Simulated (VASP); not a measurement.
**TlBr in VASP: one cell, several levels of theory**

What does VASP give for TlBr (rocksalt), under -3.1 % biaxial strain in x and y, free along z, the cell held fixed? Runs: PBE, r2SCAN. The results are then set beside those of the unnamed code for the same cell. This is a trial cell built on a prototype, not taken from a measured structure, and it needn't be the compound's ground state.

Program: VASP 6.6.1. PAW datasets, plane waves. The structure was generated, not taken from experiment, and needn't be the ground state; spin polarisation is off.

## 1. The cell

The cell comes from an earlier relaxation with r2SCAN in another program, then strained, with the atoms relaxed again.

The symmetry is I4/mmm (No. 139, tetragonal); conventional cell a = 4.579 Å, c = 6.754 Å, 35.41 Å³ an atom. Near Tl stand 6 Br at 3.24–3.38 Å; near Br stand 6 Tl at 3.24–3.38 Å.

The structure in full:

Space group I4/mmm (No. 139). a = 4.579 Å, b = 4.579 Å, c = 6.754 Å, α = 90.00°, β = 90.00°, γ = 90.00°
```
atom  site  symmetry       x       y       z
  Tl    2a     4/mmm  0.0000  0.0000  0.0000
  Br    2b     4/mmm  0.5000  0.5000  0.0000
```

## 2. PBE at this geometry

INCAR reads:

```
ENCUT = 520.000000
SIGMA = 0.020000
EDIFF = 1.00e-07
GGA = PE
PREC = Accurate
IBRION = -1
ISIF = 2
ISMEAR = -1
NBANDS = 17
NELM = 120
NSW = 0
LASPH = .TRUE.
LCHARG = .FALSE.
LWAVE = .FALSE.
LREAL = .FALSE.
```

KPOINTS reads:

```
KPOINTS created by Atomic Simulation Environment
0
Gamma
6 6 6
0 0 0
```

KPOINTS_OPT reads:

```
special points
7
Reciprocal
0.0000000000 0.0000000000 0.0000000000 1
0.5000000000 0.0000000000 0.5000000000 1
0.6250000000 0.2500000000 0.6250000000 1
0.3750000000 0.3750000000 0.7500000000 1
0.5000000000 0.5000000000 0.5000000000 1
0.5000000000 0.2500000000 0.7500000000 1
0.0000000000 0.0000000000 0.5000000000 1
```

POSCAR reads:

```
Tl Br
 1.0000000000000000
     0.0000000000000000    3.2381606304999999    3.3768659229000000
     3.2381606304999999    0.0000000000000000    3.3768659229000000
     3.2381606304999999    3.2381606304999999    0.0000000000000000
 Tl  Br
   1   1
Cartesian
  0.0000000000000000  0.0000000000000000  0.0000000000000000
  3.2381606304999999  3.2381606304999999  3.3768659229000000
```

The run uses the recommended PBE PAW datasets (20 valence electrons a neutral cell).

Command:

```console
mpirun -np 1 vasp_std
```

Printed to the terminal (iteration lines stand in OSZICAR):

```text
POSCAR found type information on POSCAR TlBr
 POSCAR found :  2 types and       2 ions
 LDA part: xc-table for (Slater+PW92), standard interpolation
 POSCAR, INCAR and KPOINTS ok, starting setup
 FFT: planning ... GRIDC
 FFT: planning ... GRID_SOFT
 FFT: planning ... GRID
 WAVECAR not read
 entering main loop
 Start KPOINTS_OPT (optional k-point list driver)
k-point batch [1-7\7]
```

OSZICAR:

```text
N       E                     dE             d eps       ncg     rms          rms(c)
DAV:   1     0.990633210216E+02    0.99063E+02   -0.96675E+03  1036   0.101E+03
DAV:   2    -0.165188094960E+01   -0.10072E+03   -0.98293E+02  1281   0.219E+02
DAV:   3    -0.575850240816E+01   -0.41066E+01   -0.40976E+01  1180   0.381E+01
DAV:   4    -0.578763854283E+01   -0.29136E-01   -0.29133E-01  1386   0.374E+00
DAV:   5    -0.578793847464E+01   -0.29993E-03   -0.29993E-03  1268   0.366E-01    0.321E+00
DAV:   6    -0.559245496419E+01    0.19548E+00   -0.36983E-01  1147   0.268E+00    0.183E+00
DAV:   7    -0.558235468443E+01    0.10100E-01   -0.11831E-01  1100   0.137E+00    0.853E-01
DAV:   8    -0.558735468242E+01   -0.50000E-02   -0.14878E-02  1135   0.775E-01    0.165E-01
DAV:   9    -0.558725203377E+01    0.10265E-03   -0.23018E-03  1255   0.259E-01    0.513E-02
DAV:  10    -0.558747666040E+01   -0.22463E-03   -0.36322E-04  1124   0.959E-02    0.232E-02
DAV:  11    -0.558749426330E+01   -0.17603E-04   -0.68452E-05  1311   0.485E-02    0.722E-03
DAV:  12    -0.558749926201E+01   -0.49987E-05   -0.11403E-05  1087   0.184E-02    0.176E-03
DAV:  13    -0.558749969464E+01   -0.43263E-06   -0.58037E-07  1386   0.425E-03    0.117E-03
DAV:  14    -0.558749981518E+01   -0.12054E-06   -0.31860E-07  1102   0.268E-03    0.196E-04
DAV:  15    -0.558749982316E+01   -0.79733E-08   -0.12321E-08   698   0.570E-04
   1 F= -.55874998E+01 E0= -.55874998E+01  d E =-.377031E-10
       N       E                     dE             ncg
DAV:   1     0.916741146252E+03   -0.38181E+04      254
DAV:   2     0.270986782510E+03   -0.64575E+03      294
DAV:   3     0.246691272929E+03   -0.24296E+02      295
DAV:   4     0.246559626579E+03   -0.13165E+00      331
DAV:   5     0.246558250693E+03   -0.13759E-02      307
DAV:   6     0.246558218598E+03   -0.32095E-04      312
DAV:   7     0.246558217638E+03   -0.95990E-06      308
DAV:   8     0.246558217611E+03   -0.27083E-07      269
```

The lines after F= are the extra pass for the points of KPOINTS_OPT, at fixed density; their E is not a total energy.

From OUTCAR:

```text
k-points           NKPTS =     30   k-points in BZ     NKDIM =     30   number of bands    NBANDS=     17

   NELECT =      20.0000    total number of electrons

   dimension x,y,z NGX =    36 NGY =   36 NGZ =   36
   dimension x,y,z NGXF=    72 NGYF=   72 NGZF=   72

  energy-cutoff  :      520.00
  volume of cell :       70.82
      direct lattice vectors                 reciprocal lattice vectors
     0.000000000  3.238160630  3.376865923    -0.154408646  0.154408646  0.148066287
     3.238160630  0.000000000  3.376865923     0.154408646 -0.154408646  0.148066287
     3.238160630  3.238160630  0.000000000     0.154408646  0.154408646 -0.148066287

 k-points in reciprocal lattice and weights: KPOINTS created by Atomic Simulation Env
   0.00000000  0.00000000  0.00000000       0.005
   0.16666667  0.00000000  0.00000000       0.037
   0.33333333  0.00000000  0.00000000       0.037
   0.50000000  0.00000000  0.00000000       0.019
   0.16666667  0.16666667  0.00000000       0.009
   0.33333333  0.16666667  0.00000000       0.037
   0.50000000  0.16666667  0.00000000       0.037
  -0.33333333  0.16666667  0.00000000       0.037
[... 22 more k-points ...]

 E-fermi :   2.2934

 k-point     1 :       0.0000    0.0000    0.0000
  band No.  band energies     occupation
      1     -12.2418      2.00000
      2      -8.2352      2.00000
      3      -8.2352      2.00000
      4      -8.2333      2.00000
      5      -8.2309      2.00000
      6      -8.2168      2.00000
      7      -2.4204      2.00000
      8      -0.0591      2.00000
      9      -0.0591      2.00000
     10       0.0920      2.00000
     11       7.7556      0.00000
     12       8.3314      0.00000
     13       8.3314      0.00000
     14       9.7746      0.00000
     15       9.9739      0.00000
     16       9.9739      0.00000
     17      10.5518      0.00000

 k-point     2 :       0.1667    0.0000    0.0000
  band No.  band energies     occupation
      1     -12.1969      2.00000
      2      -8.2428      2.00000
      3      -8.2344      2.00000
      4      -8.2340      2.00000
      5      -8.2219      2.00000
      6      -8.2217      2.00000
      7      -2.8029      2.00000
      8       0.0027      2.00000
      9       0.0702      2.00000
     10       0.4803      2.00000
     11       6.4426      0.00000
     12       7.2275      0.00000
     13       7.4935      0.00000
     14       9.7116      0.00000
     15      10.3656      0.00000
     16      10.4406      0.00000
     17      12.0990      0.00000

 k-point     3 :       0.3333    0.0000    0.0000
  band No.  band energies     occupation
      1     -12.1039      2.00000
      2      -8.2619      2.00000
      3      -8.2542      2.00000
      4      -8.2360      2.00000
      5      -8.2094      2.00000
      6      -8.2013      2.00000
      7      -3.3575      2.00000
      8       0.1250      2.00000
      9       0.1373      2.00000
     10       1.3588      2.00000
     11       4.6889      0.00000
     12       6.1981      0.00000
     13       6.4242      0.00000
     14      10.0569      0.00000
     15      11.5570      0.00000
     16      11.5958      0.00000
     17      13.7562      0.00000

 k-point     4 :       0.5000    0.0000    0.0000
  band No.  band energies     occupation
      1     -12.0557      2.00000
      2      -8.2715      2.00000
      3      -8.2655      2.00000
      4      -8.2377      2.00000
      5      -8.2018      2.00000
      6      -8.1910      2.00000
      7      -3.5832      2.00000
      8       0.1527      2.00000
      9       0.2113      2.00000
     10       1.8968      2.00000
     11       3.8596      0.00000
     12       5.8090      0.00000
     13       6.0030      0.00000
     14      10.8300      0.00000
     15      12.6320      0.00000
     16      12.7490      0.00000
     17      13.0035      0.00000

[... the tables of k-points 5 to 30 left out ...]

  Total        1.1441683      1.1441683      0.3338775      0.0000000      0.0000000      0.0000000
  in kB       25.8856993     25.8856993      7.5536553      0.0000000      0.0000000      0.0000000
  external PRESSURE =      19.7750179 kB  Pullay stress =       0.0000000 kB

 POSITION                                       TOTAL-FORCE (eV/Angst)
 -----------------------------------------------------------------------------------
      0.00000      0.00000      0.00000        -0.000000      0.000000     -0.000000
      3.23816      3.23816      3.37687         0.000000     -0.000000      0.000000
 -----------------------------------------------------------------------------------
    total drift:                                0.000000      0.000000      0.000000

  FREE ENERGIE OF THE ION-ELECTRON SYSTEM (eV)
  ---------------------------------------------------
  free  energy   TOTEN  =        -5.5874998232 eV

  energy  without entropy=       -5.5874998231  energy(sigma->0) =       -5.58749982
```

Hardware: 1 MPI rank of Intel Xeon Platinum 8488C, shared host.

The levels at the points of KPOINTS_OPT are read from vasprun.xml.

Levels at the named points, in eV from the top of band v (v: the last filled band by count, c: the next):

```tsv
point	v−1	v	c	c+1
Γ	-1.96	-1.80	5.86	6.43
X	-2.61	-2.36	5.39	5.62
U	-2.21	-1.58	4.01	5.11
K	-2.16	-1.43	4.12	4.78
L	-1.69	0.00	1.96	3.91
W	-2.85	-0.89	3.82	4.73
```

Gap with PBE: 1.96 eV, direct (L). The pressure is 1.98 GPa; the forces vanish within 0.01 eV/Å.

## 3. r2SCAN

INCAR reads:

```
ENCUT = 520.000000
SIGMA = 0.010000
EDIFF = 1.00e-07
ALGO = Normal
METAGGA = R2SCAN
PREC = Accurate
IBRION = -1
ISIF = 2
ISMEAR = 0
NBANDS = 17
NELM = 120
NSW = 0
LASPH = .TRUE.
LCHARG = .FALSE.
LWAVE = .FALSE.
LREAL = .FALSE.
```

KPOINTS is that of step 2.

KPOINTS_OPT is that of step 2.

POSCAR is that of step 2.

Command:

```console
mpirun -np 1 vasp_std
```

Standard output, without the iteration lines:

```text
POSCAR found type information on POSCAR TlBr
 POSCAR found :  2 types and       2 ions
 -----------------------------------------------------------------------------
|                                                                             |
|                                                                             |
|     You enforced a specific xc type in the INCAR file but a different       |
|     I HOPE YOU KNOW WHAT YOU ARE DOING!                                     |
|                                                                             |
 -----------------------------------------------------------------------------

 LDA part: xc-table for (None), standard interpolation
 POSCAR, INCAR and KPOINTS ok, starting setup
 FFT: planning ... GRIDC
 FFT: planning ... GRID_SOFT
 FFT: planning ... GRID
 WAVECAR not read
 entering main loop
 Start KPOINTS_OPT (optional k-point list driver)
k-point batch [1-7\7]
```

OSZICAR:

```text
N       E                     dE             d eps       ncg     rms          rms(c)
DAV:   1     0.332854396095E+02    0.33285E+02   -0.98174E+03  1036   0.104E+03
DAV:   2    -0.694626507935E+02   -0.10275E+03   -0.10025E+03  1281   0.223E+02
DAV:   3    -0.736605623693E+02   -0.41979E+01   -0.41885E+01  1171   0.391E+01
DAV:   4    -0.736901040958E+02   -0.29542E-01   -0.29538E-01  1393   0.377E+00
DAV:   5    -0.736904294543E+02   -0.32536E-03   -0.32535E-03  1250   0.385E-01    0.279E+00
DAV:   6    -0.683857312918E+02    0.53047E+01   -0.15844E+00  1091   0.105E+01    0.296E+00
DAV:   7    -0.683480043784E+02    0.37727E-01   -0.14151E-01  1323   0.202E+00    0.159E+00
DAV:   8    -0.683515975953E+02   -0.35932E-02   -0.32187E-02  1116   0.121E+00    0.508E-01
DAV:   9    -0.683557827628E+02   -0.41852E-02   -0.66229E-03  1119   0.587E-01    0.153E-01
DAV:  10    -0.683559643538E+02   -0.18159E-03   -0.58610E-04  1289   0.159E-01    0.436E-02
DAV:  11    -0.683560460037E+02   -0.81650E-04   -0.11176E-04  1192   0.776E-02    0.154E-02
DAV:  12    -0.683560452189E+02    0.78487E-06   -0.96593E-06  1287   0.181E-02    0.367E-03
DAV:  13    -0.683560452297E+02   -0.10842E-07   -0.49445E-07  1278   0.485E-03
   1 F= -.68356045E+02 E0= -.68356045E+02  d E =-.511661E-34
       N       E                     dE             ncg
DAV:   1     0.865840291535E+03   -0.38690E+04      254
DAV:   2     0.195761273701E+03   -0.67008E+03      294
DAV:   3     0.171060364695E+03   -0.24701E+02      305
DAV:   4     0.170933805527E+03   -0.12656E+00      323
DAV:   5     0.170932394405E+03   -0.14111E-02      290
DAV:   6     0.170932360061E+03   -0.34343E-04      321
DAV:   7     0.170932359045E+03   -0.10163E-05      283
DAV:   8     0.170932359018E+03   -0.26674E-07      264
```

From OUTCAR:

```text
k-points           NKPTS =     30   k-points in BZ     NKDIM =     30   number of bands    NBANDS=     17

   NELECT =      20.0000    total number of electrons

   dimension x,y,z NGX =    36 NGY =   36 NGZ =   36
   dimension x,y,z NGXF=    72 NGYF=   72 NGZF=   72

  energy-cutoff  :      520.00
  volume of cell :       70.82
      direct lattice vectors                 reciprocal lattice vectors
     0.000000000  3.238160630  3.376865923    -0.154408646  0.154408646  0.148066287
     3.238160630  0.000000000  3.376865923     0.154408646 -0.154408646  0.148066287
     3.238160630  3.238160630  0.000000000     0.154408646  0.154408646 -0.148066287

 k-points in reciprocal lattice and weights: KPOINTS created by Atomic Simulation Env
   0.00000000  0.00000000  0.00000000       0.005
   0.16666667  0.00000000  0.00000000       0.037
   0.33333333  0.00000000  0.00000000       0.037
   0.50000000  0.00000000  0.00000000       0.019
   0.16666667  0.16666667  0.00000000       0.009
   0.33333333  0.16666667  0.00000000       0.037
   0.50000000  0.16666667  0.00000000       0.037
  -0.33333333  0.16666667  0.00000000       0.037
[... 22 more k-points ...]

 E-fermi :   1.6915

 k-point     1 :       0.0000    0.0000    0.0000
  band No.  band energies     occupation
      1     -13.0730      2.00000
      2      -8.8678      2.00000
      3      -8.8678      2.00000
      4      -8.8641      2.00000
      5      -8.8577      2.00000
      6      -8.8414      2.00000
      7      -2.6520      2.00000
      8      -0.4495      2.00000
      9      -0.4495      2.00000
     10      -0.3030      2.00000
     11       7.9209      0.00000
     12       8.5205      0.00000
     13       8.5205      0.00000
     14       9.9575      0.00000
     15      10.1459      0.00000
     16      10.1459      0.00000
     17      10.6066      0.00000

 k-point     2 :       0.1667    0.0000    0.0000
  band No.  band energies     occupation
      1     -13.0270      2.00000
      2      -8.8702      2.00000
      3      -8.8664      2.00000
      4      -8.8647      2.00000
      5      -8.8530      2.00000
      6      -8.8490      2.00000
      7      -3.0921      2.00000
      8      -0.3892      2.00000
      9      -0.3238      2.00000
     10       0.1452      2.00000
     11       6.5277      0.00000
     12       7.3818      0.00000
     13       7.6616      0.00000
     14       9.7640      0.00000
     15      10.5714      0.00000
     16      10.6363      0.00000
     17      12.2351      0.00000

 k-point     3 :       0.3333    0.0000    0.0000
  band No.  band energies     occupation
      1     -12.9319      2.00000
      2      -8.8890      2.00000
      3      -8.8817      2.00000
      4      -8.8689      2.00000
      5      -8.8407      2.00000
      6      -8.8332      2.00000
      7      -3.7038      2.00000
      8      -0.2739      2.00000
      9      -0.2590      2.00000
     10       1.0747      2.00000
     11       4.7218      0.00000
     12       6.3321      0.00000
     13       6.5696      0.00000
     14      10.0836      0.00000
     15      11.8012      0.00000
     16      11.8556      0.00000
     17      13.9139      0.00000

 k-point     4 :       0.5000    0.0000    0.0000
  band No.  band energies     occupation
      1     -12.8827      2.00000
      2      -8.8989      2.00000
      3      -8.8932      2.00000
      4      -8.8707      2.00000
      5      -8.8336      2.00000
      6      -8.8231      2.00000
      7      -3.9488      2.00000
      8      -0.2484      2.00000
      9      -0.1882      2.00000
     10       1.6080      2.00000
     11       3.8980      0.00000
     12       5.9356      0.00000
     13       6.1414      0.00000
     14      10.8449      0.00000
     15      12.8424      0.00000
     16      13.0429      0.00000
     17      13.3136      0.00000

[... the tables of k-points 5 to 30 left out ...]

  Total        0.8454594      0.8454594     -0.0100712      0.0000000      0.0000000      0.0000000
  in kB       19.1276995     19.1276995     -0.2278505      0.0000000      0.0000000      0.0000000
  external PRESSURE =      12.6758495 kB  Pullay stress =       0.0000000 kB

 POSITION                                       TOTAL-FORCE (eV/Angst)
 -----------------------------------------------------------------------------------
      0.00000      0.00000      0.00000         0.000000     -0.000000     -0.000000
      3.23816      3.23816      3.37687        -0.000000      0.000000      0.000000
 -----------------------------------------------------------------------------------
    total drift:                                0.000000      0.000000      0.000000

  FREE ENERGIE OF THE ION-ELECTRON SYSTEM (eV)
  ---------------------------------------------------
  free  energy   TOTEN  =       -68.3560452297 eV

  energy  without entropy=      -68.3560452297  energy(sigma->0) =      -68.35604523
```

Hardware: 1 MPI rank of Intel Xeon Platinum 8488C, shared host.

The levels at the points of KPOINTS_OPT are read from vasprun.xml.

Near the gap, in eV above the top of the last filled band v; c is the band after it:

```tsv
point	v−1	v	c	c+1
Γ	-2.06	-1.91	6.31	6.91
X	-2.70	-2.46	5.74	5.88
U	-2.31	-1.61	4.36	5.55
K	-2.26	-1.45	4.48	5.11
L	-1.80	0.00	2.29	4.33
W	-2.95	-0.93	4.26	5.05
```

Gap with r2SCAN: 2.29 eV, direct (L). The pressure is 1.27 GPa; the forces vanish within 0.01 eV/Å.

## 4. Results

```
 level  gap (eV)  pressure (GPa)  unnamed: gap (eV)  unnamed: pressure (GPa)
   PBE      1.96            1.98              1.96                    2.01
r2SCAN      2.29            1.27              2.28                    1.29
```

The gap spans 1.96 eV (PBE) to 2.29 eV (r2SCAN). Spin-orbit coupling is left out, though the cell holds Tl (Z = 81); in an element this heavy it can shift bands and gaps by tenths of an eV. The pressure is highest with PBE (2.0 GPa) and lowest with r2SCAN (1.3 GPa), which orders the cells that they would relax to. The two programs agree on the gap within 0.02 eV, far less than the spread between functionals. The two codes have different PAW datasets and cutoffs.

Wall time of the runs with 2 atoms in the input: PBE single point, 43 s; r2SCAN single point, 2 min. They ran on one MPI rank of Intel Xeon Platinum 8488C. This isn't a like-for-like benchmark. The machines were shared with other jobs, which can slow a run.
